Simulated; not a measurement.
# Energy ranking of Pt₂C structures

The calculation used DFT PBE, scalar-relativistic, plane waves, PAW. Settings: cutoff 420 eV, Γ-centred meshes spaced at most about 0.3 Å⁻¹, and about 0.25 Å⁻¹ or finer for metals (2π included), Gaussian smearing. No spin polarisation.

Formation energies are uncorrected and refer to the elements' standard structures at the same level.

All energies are static (0 K, no zero-point motion). Only the structures computed here compete, so a lower one can exist. Spin–orbit coupling, which can matter for Pt, is left out. The reference form of C is held partly by dispersion forces, which this level lacks.

Invented guesses were relaxed alike, and ends that match in structure were merged. ΔE counts from the first row. Coordination counts C atoms around Pt (those within 1.25 times the shortest such distance or 1.15 times the sum of covalent radii; the shortest distance is added where it is long for a bond). The ends were matched against large subsets of the Crystallography Open Database and the Materials Project, so a missing match doesn't prove that a structure is unreported.

| # | reached from | type and space group | atoms | Å³/atom | coordination | ΔE (meV/atom) | gap on mesh (eV) | in databases |
| --- | --- | --- | --- | --- | --- | --- | --- | --- |
| 1 | Ta2H type (P-4m2) | P-4m2 (No. 115) | 3 | 13.5 | Pt 2 | 0 | 0.00 | no match |
| 2 | TaO2 type (P4_2/mnm) | anti-rutile, P4_2/mnm (No. 136) | 6 | 13.4 | Pt 3 | 202 | 0.00 | no match |
| 3 | random cell | P6/mmm (No. 191) | 3 | 15.1 | Pt 1 | 385 | 0.00 | no match |
| 4 | 4-connected net, bridging atoms on its edges | Im-3m (No. 229) | 9 | 27.1 | Pt 2 | 537 | 0.00 | no match |
| 5 | 4-connected net, bridging atoms on its edges | anti-beta-cristobalite, Fd-3m (No. 227) | 6 | 29.1 | Pt 2 | 762 | 0.00 | no match |
| 6 | NaHg2 type (P6/mmm) | P6/mmm (No. 191) | 3 | 14.7 | Pt 6 from 2.8 Å | 1583 | 0.00 | no match |

The lowest: Space group P-4m2 (No. 115), tetragonal, a = 2.830 Å, c = 5.073 Å. Pt has 2 C at 2.02 Å and 8 Pt at 2.83–2.97 Å; C has 4 Pt at 2.02 Å. Its energy over the elements is +0.48 eV/atom. It can't be a ground state, since the elements alone are lower. An observed structure of this formula, if there is one, may be missing.

```
CELL_PARAMETERS angstrom
2.83030 0.00000 0.00000
0.00000 2.83030 0.00000
0.00000 0.00000 5.07335
ATOMIC_POSITIONS crystal
Pt 0.50000 0.00000 0.71632
Pt 0.00000 0.50000 0.28368
C 0.00000 0.00000 0.00000
```

The second: Space group P4_2/mnm (No. 136), tetragonal, a = 5.000 Å, c = 3.215 Å. Pt is surrounded by 3 C at 2.13–2.14 Å and 1 Pt at 2.78 Å; C is surrounded by 6 Pt at 2.13–2.14 Å. Counting C atoms around Pt, the first has Pt 2 and the second has Pt 3. Cells relaxed within their symmetry can be saddle points.

Space group P4_2/mnm (No. 136). a = 5.000 Å, b = 5.000 Å, c = 3.215 Å, α = 90.00°, β = 90.00°, γ = 90.00°
| atom | site | symmetry | x | y | z |
| --- | --- | --- | --- | --- | --- |
| Pt | 4f | m.2m | 0.6968 | 0.3032 | 0.5000 |
| C | 2b | m.mm | 0.0000 | 0.0000 | 0.5000 |

Some candidate types were left out of the draw beforehand, so a known form may be missing.
